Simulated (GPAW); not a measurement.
# CoTe2 (P-3m1) in GPAW: single point with PBEsol

Aim: the single point of CoTe2 with PBEsol.

Program: GPAW 26.7.0. These are calculated values, not measurements. Logs are shortened: lines on timing, memory, paths and dates and some standing lists are left out, and cuts for length are marked. The log counts tension as positive stress, the text compression.

**1. The cell of the first run**

The structure is trigonal, space group P-3m1 (No. 164). Conventional cell: a = 3.849 Å, b = 3.849 Å, c = 6.209 Å, α = 90.00°, β = 90.00°, γ = 120.00°. Co (site symmetry -3m) has 6 Te at 2.72 Å as nearest neighbours. Te (site symmetry 3m) has 3 Co at 2.72 Å as nearest neighbours.

Measurements of this composition are mostly on another form, of space group No. 58.

**2. Single point, PBEsol, collinear spin, antiferromagnetic start (the cell as VASP's run set it)**

Contents of run.py:

```python
from ase.dft.bandgap import bandgap
from ase.io import read, write
from ase.units import Bohr, GPa
from gpaw import GPAW, PW, setup_paths
from gpaw.elf import elf_from_dft_calculation

setup_paths.insert(0, '.')

atoms = read('CoTe2.xyz')
atoms.set_initial_magnetic_moments([2.0, -2.0, 0.0, 0.0, 0.0, 0.0])

calc = GPAW(mode=PW(600),
            xc='PBEsol',
            kpts={'size': (6, 6, 2), 'gamma': True},
            occupations={'name': 'methfessel-paxton', 'order': 0, 'width': 0.05},
            nbands=40,
            convergence={'density': 1e-05, 'energy': 1e-05},
            maxiter=150,
            txt='gpaw.txt')
atoms.calc = calc
energy = atoms.get_potential_energy()
forces = atoms.get_forces()
stress = atoms.get_stress()
calc.write('gs.gpw')
write('result.traj', atoms)
print(f'Energy: {energy:.6f} eV')
print('Forces (eV/A):')
print(forces.round(4))
print('Stress (GPa):', (stress / GPa).round(3))
print('Moments:', calc.get_magnetic_moments().round(3))
print('Fermi level:', round(calc.get_fermi_level(), 4), 'eV')
print(f'Gap: {bandgap(calc)[0]:.4f} eV, direct: {bandgap(calc, direct=True)[0]:.4f} eV')

# fields on the real-space grid
write('density.cube', atoms, data=calc.get_pseudo_density() * Bohr**3)
write('potential.cube', atoms, data=calc.get_electrostatic_potential())
write('spin.cube', atoms, data=(calc.get_pseudo_density(spin=0) - calc.get_pseudo_density(spin=1)) * Bohr**3)
write('elf.cube', atoms, data=elf_from_dft_calculation(calc).data)
```

Contents of CoTe2.xyz:

```xyz
6
Lattice="3.8490625018 0.0000000000 0.0000000000 -1.9245312509 3.3333859073 0.0000000000 0.0000000000 0.0000000000 12.4186733600" Properties=species:S:1:pos:R:3 pbc="T T T"
Co     0.0000000000      0.0000000000      0.0000000000
Co     0.0000000000      0.0000000000      6.2093366800
Te    -0.0000000002      2.2222572716      1.5647528434
Te    -0.0000000002      2.2222572716      7.7740895234
Te     1.9245312511      1.1111286357      4.6445838366
Te     1.9245312511      1.1111286357     10.8539205166
```

Potentials or basis: PAW data sets generated in the run's folder for this functional, pw.

Launch:

```
$ gpaw-setup -f PBEsol Co Te
$ OMP_NUM_THREADS=1 python run.py
```

gpaw.txt:

```text
__  _  _
 | _ |_)|_||  |
 |__||  | ||/\| - 26.7.0

Input parameters:
  mode=PW(ecut=600.0),
  convergence={'density': 1e-05, 'energy': 1e-05},
  kpts=MonkhorstPack(size=(6, 6, 2), gamma=True),
  maxiter=150,
  nbands=40,
  occupations=Occupations(name='methfessel-paxton', order=0, width=0.05),
  xc=XC(name='PBEsol')

Diagonalizing LCAO Hamiltonian
Converting LCAO to pw mode

             Te

         Te

       Co
             Te

         Te

       Co

Atoms  # Å, Bohr magnetons
|   | symbol |         x |        y |         z |    initial magnetic moments |
|---|--------|-----------|----------|-----------|-----------------------------|
| 0 |     Co |  0.000000 | 0.000000 |  0.000000 | ( 0.0000,  0.0000,  2.0000) |
| 1 |     Co |  0.000000 | 0.000000 |  6.209337 | ( 0.0000,  0.0000, -2.0000) |
| 2 |     Te | -0.000000 | 2.222257 |  1.564753 | ( 0.0000,  0.0000,  0.0000) |
| 3 |     Te | -0.000000 | 2.222257 |  7.774090 | ( 0.0000,  0.0000,  0.0000) |
| 4 |     Te |  1.924531 | 1.111129 |  4.644584 | ( 0.0000,  0.0000,  0.0000) |
| 5 |     Te |  1.924531 | 1.111129 | 10.853921 | ( 0.0000,  0.0000,  0.0000) |

Unit cell  # Å
| periodic |         x |        y |         z |   lengths |     angles |
|----------|-----------|----------|-----------|-----------|------------|
|      yes |  3.849063 | 0.000000 |  0.000000 |  3.849063 |  90.000000 |
|      yes | -1.924531 | 3.333386 |  0.000000 |  3.849063 |  90.000000 |
|      yes |  0.000000 | 0.000000 | 12.418673 | 12.418673 | 120.000000 |

Number of symmetries: 12
Symmetry operations  # r_c * U_cc + t_c -> r_c
|    | kind |            matrix            |
|----|------|------------------------------|
|  0 |  σ   |  1, 1, 0,  0,-1, 0,  0, 0, 1 |
|  1 |  S6  |  1, 1, 0, -1, 0, 0,  0, 0,-1 |
|  2 |  E   |  1, 0, 0,  0, 1, 0,  0, 0, 1 |
|  3 |  C2  |  1, 0, 0, -1,-1, 0,  0, 0,-1 |
|  4 |  C2  |  0, 1, 0,  1, 0, 0,  0, 0,-1 |
|  5 |  C3  |  0, 1, 0, -1,-1, 0,  0, 0, 1 |
|  6 |  S6  |  0,-1, 0,  1, 1, 0,  0, 0,-1 |
|  7 |  σ   |  0,-1, 0, -1, 0, 0,  0, 0, 1 |
|  8 |  σ   | -1, 0, 0,  1, 1, 0,  0, 0, 1 |
|  9 |  i   | -1, 0, 0,  0,-1, 0,  0, 0,-1 |
| 10 |  C3  | -1,-1, 0,  1, 0, 0,  0, 0, 1 |
| 11 |  C2  | -1,-1, 0,  0, 1, 0,  0, 0,-1 |

BZ-sampling:
  Number of BZ points: 72
  Number of IBZ points: 14

  Monkhorst-Pack size: [6, 6, 2]
  Monkhorst-Pack shift: [0.08333333333333333, 0.08333333333333333, 0.25]

K-points  # in reciprocal-cell coordinates
|     |                                coordinates |     weight |
|-----|--------------------------------------------|------------|
|   0 | (  0.00000000,   0.00000000,   0.00000000) | 0.01388889 |
|   1 | (  0.00000000,   0.00000000,   0.50000000) | 0.01388889 |
|   2 | (  0.16666667,   0.00000000,   0.00000000) | 0.08333333 |
[... 109 lines left out ...]

xc functional:
  name: PBEsol with 2 nearest neighbor stencil

convergence criteria:
- Maximum integral of absolute [dens]ity change: 1e-05 electrons / valence electron
- Maximum [total energy] change in last 3 cyles: 1e-05 eV / valence electron
- Maximum integral of absolute [eigenst]ate change: 4e-08 eV^2 / valence electron
maximum number of iterations: 150

SCF iterations
|iter     | |      energy | eigst |  dens |  magmom |
|---------|-|-------------|-------|-------|---------|
|iter:   1| |  -36.298042 | +0.33 |       |  +0.0000|
|iter:   2| |  -32.309289 | -0.95 | -0.59 |  -0.0000|
|iter:   3| |  -31.849308 | -1.60 | -0.80 |  +0.0002|
|iter:   4| |  -32.034144 | -1.72 | -1.12 |  -0.0094|
|iter:   5| |  -32.652404 | -2.16 | -0.97 |  +0.0138|
|iter:   6| |  -31.843315 | -2.02 | -0.97 |  +0.0069|
|iter:   7| |  -32.263039 | -2.45 | -1.26 |  +0.0390|
|iter:   8| |  -32.044103 | -2.43 | -1.12 |  +0.0595|
|iter:   9| |  -31.993030 | -2.46 | -1.39 |  +0.0811|
|iter:  10| |  -32.345692 | -1.97 | -1.58 |  +0.0589|
|iter:  11| |  -32.025471 | -2.38 | -1.24 |  +0.0414|
|iter:  12| |  -32.052685 | -2.85 | -1.86 |  +0.0211|
|iter:  13| |  -32.052761 | -3.65 | -1.84 |  +0.0334|
|iter:  14| |  -32.053677 | -4.46 | -2.35 |  +0.0325|
|iter:  15| |  -32.054260 | -4.54 | -2.69 |  +0.0304|
|iter:  16| |  -32.054352 | -5.49 | -2.94 |  +0.0277|
|iter:  17| |  -32.054370c| -5.33 | -3.05 |  +0.0217|
|iter:  18| |  -32.054352c| -5.66 | -3.10 |  +0.0109|
|iter:  19| |  -32.054358c| -6.47 | -3.43 |  +0.0075|
|iter:  20| |  -32.054365c| -6.12 | -3.46 |  -0.0002|
|iter:  21| |  -32.054357c| -6.78 | -3.43 |  +0.0004|
|iter:  22| |  -32.054642c| -6.29 | -3.63 |  +0.0019|
|iter:  23| |  -32.054406c| -6.77 | -2.95 |  +0.0019|
|iter:  24| |  -32.058061 | -4.67 | -3.29 |  +0.0039|
|iter:  25| |  -32.054358 | -4.75 | -2.44 |  -0.0004|
|iter:  26| |  -32.054360 | -6.85 | -4.01 |  -0.0003|
|iter:  27| |  -32.054361c| -7.55c| -4.43 |  -0.0001|
|iter:  28| |  -32.054361c| -7.98c| -4.75 |  -0.0000|
|iter:  29| |  -32.054361c| -8.54c| -5.43c|  -0.0000|

Converged in 29 steps
Energy contributions relative to reference atoms: (reference = -814585.355297)

Energy contributions:
  Kinetic:          -6.799604
  Coulomb:           3.881639
  Zero:              0.312330
  External:          0.000000
  Xc:              -29.445600
  Entropy:          -0.006250
  Spinorbit:         0.000000
  ----------------------------
  Free energy:     -32.057486
  Extrapolated:    -32.054361

dipole moment: (-10.325474, -17.884245, -33.314631)  # |e|*Ang

Total magnetic moment: (0.000000, 0.000000, -0.000012)

Local magnetic moments
|        x |        y |         z |
|----------|----------|-----------|
| 0.000000 | 0.000000 |  0.000022 |  # Co   0
| 0.000000 | 0.000000 |  0.000008 |  # Co   1
| 0.000000 | 0.000000 | -0.000004 |  # Te   2
| 0.000000 | 0.000000 | -0.000011 |  # Te   3
| 0.000000 | 0.000000 | -0.000011 |  # Te   4
| 0.000000 | 0.000000 | -0.000004 |  # Te   5

Fermi level: 5.824
Eigenvalues  # (at kpt = [0.000, 0.000, 0.000])
| band index |      eig [eV] | occ [0-1] |      eig [eV] | occ [0-1] |
|------------|---------------|-----------|---------------|-----------|
|          0 |        -6.685 |     1.000 |        -6.685 |     1.000 |
|        ... |               |           |               |           |
|          9 |         3.696 |     1.000 |         3.696 |     1.000 |
|         10 |         3.696 |     1.000 |         3.696 |     1.000 |
|         11 |         4.877 |     1.000 |         4.877 |     1.000 |
|         12 |         4.878 |     1.000 |         4.878 |     1.000 |
|         13 |         4.879 |     1.000 |         4.879 |     1.000 |
|         14 |         4.879 |     1.000 |         4.879 |     1.000 |
[... 8 lines left out ...]
|         23 |         7.513 |     0.000 |         7.513 |     0.000 |
|         24 |         7.890 |     0.000 |         7.890 |     0.000 |
|        ... |               |           |               |           |
|         39 |        15.607 |     0.000 |        15.607 |     0.000 |

No gap
No difference between direct/indirect transitions

Forces  # eV/Ang
|        x |        y |        z |
|----------|----------|----------|
| -0.00000 |  0.00000 |  0.00000 |  # Co   0
| -0.00000 |  0.00000 |  0.00000 |  # Co   1
|  0.00000 | -0.00000 | -1.84702 |  # Te   2
|  0.00000 |  0.00000 | -1.84690 |  # Te   3
| -0.00000 |  0.00000 |  1.84690 |  # Te   4
| -0.00000 |  0.00000 |  1.84702 |  # Te   5

Stress tensor  # eV/Ang^3
|         x |         y |        z |
|-----------|-----------|----------|
|  0.074589 | -0.000000 | 0.000000 |
| -0.000000 |  0.074589 | 0.000000 |
|  0.000000 |  0.000000 | 0.092765 |

# Writing to gs.gpw (mode='')
```

stdout:

```text
Energy: -32.054361 eV
Forces (eV/A):
[[-0.      0.      0.    ]
 [-0.      0.      0.    ]
 [ 0.     -0.     -1.847 ]
 [ 0.      0.     -1.8469]
 [-0.      0.      1.8469]
 [-0.      0.      1.847 ]]
Stress (GPa): [11.95  11.95  14.863  0.     0.    -0.   ]
Moments: [ 0.  0. -0. -0. -0. -0.]
Fermi level: 5.824 eV
Gap: 0.0000 eV, direct: 0.0000 eV
```

Run time: 5.1 min. Hardware: 1 thread of Arm Neoverse V2, shared host; peak memory 0.35 GiB.

What came out:

- Free energy: -32.0575 eV
- Pressure: -12.9 GPa
- Largest force: 1.847 eV/Å
- Band gap on the k mesh: none (metal or under the smearing width)
- Net moment: 0.00 μB per cell

Forces in eV/Å, atoms in the order of the input:
```
Co   0.000  0.000  0.000
Co   0.000  0.000  0.000
Te   0.000  0.000 -1.847
Te   0.000  0.000 -1.847
Te   0.000  0.000  1.847
Te   0.000  0.000  1.847
```

Caveat: the starting moments collapsed, and a magnetic state may lie lower; this functional lacks dispersion, which binds the layers, so the pressure and a relaxed spacing across them are unreliable; forces of over 1 eV/Å show positions far from the minimum, so gaps and moduli don't describe the material at rest. The run has no spin-orbit coupling, so splittings on Te are missing.
